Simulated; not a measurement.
Method: DFT PBE, scalar-relativistic, plane waves, PAW. All cells share a 420 eV cutoff and Γ-centred k meshes spaced about 0.3 Å⁻¹ or finer (0.25 for metals, 2π included). No spin polarisation in the final relaxations.

These are static total energies at zero pressure. All come from trial cells, and lower structures may exist.

Task: Order these relaxed structures of MgZn3Se3S by energy, lowest first, with the energy over the lowest of them.
A.

```
CELL_PARAMETERS angstrom
4.03897 0.00000 0.00000
0.00000 4.05293 0.00000
0.00000 0.00000 11.46087
ATOMIC_POSITIONS crystal
Mg 0.00000 0.00000 0.98948
Zn 0.50000 0.50000 0.25246
Zn 0.50000 0.50000 0.75337
Zn 0.00000 0.00000 0.50311
Se 0.00000 0.50000 0.37845
Se 0.50000 0.00000 0.62873
Se 0.50000 0.00000 0.12793
S 0.00000 0.50000 0.86646
```

B.

```
CELL_PARAMETERS angstrom
4.04259 2.33399 3.31607
-4.04259 2.33399 3.31607
0.00000 -4.66799 3.31607
ATOMIC_POSITIONS crystal
Mg 0.99089 0.99089 0.99089
Zn 0.99460 0.50620 0.50620
Zn 0.50620 0.50620 0.99460
Zn 0.50620 0.99460 0.50620
Se 0.74637 0.25636 0.25636
Se 0.25636 0.25636 0.74637
Se 0.25636 0.74637 0.25636
S 0.74303 0.74303 0.74303
```

C.

```
CELL_PARAMETERS angstrom
4.04921 0.00000 0.00000
-2.02460 3.50672 0.00000
0.00000 0.00000 13.23592
ATOMIC_POSITIONS crystal
Mg 0.66667 0.33333 0.24052
Zn 0.66667 0.33333 0.75240
Zn 0.33333 0.66667 0.00427
Zn 0.33333 0.66667 0.50171
Se 0.33333 0.66667 0.68982
Se 0.66667 0.33333 0.94068
Se 0.66667 0.33333 0.43798
S 0.33333 0.66667 0.18262
```

Result: C (0 meV/atom), A (11 meV/atom), B (21 meV/atom). Forms: C P3m1; A Pmm2; B R3m. Counting S or Se atoms around Mg and Zn (for each partner element, those within 1.25 times its shortest distance or 1.15 times the sum of covalent radii, where it is the nearest in units of that sum or under 1.3): C has Mg 4, Zn 4; A has Mg 4, Zn 4; B has Mg 4, Zn 4.

With atoms moved at random, P3m1 and Pmm2 came back. Without a clear test, and held by symmetry: R3m. Some candidate types were left out of the draw beforehand, so a known form may be missing.

Time and hardware: 6 of the runs behind this (PBE cell relaxation; inputs of 8 atoms) took 17 s to 5.7 min of wall time each (median 84 s), on one thread of Intel Xeon at 2.7 GHz. Launch command: `dft run input.yaml --threads 1 --pin off --max-ram 2560MiB --backend cpu --events-out ev --progress --plain --runs-dir out`. The hosts were shared, so the times are rough. The program was a development build.
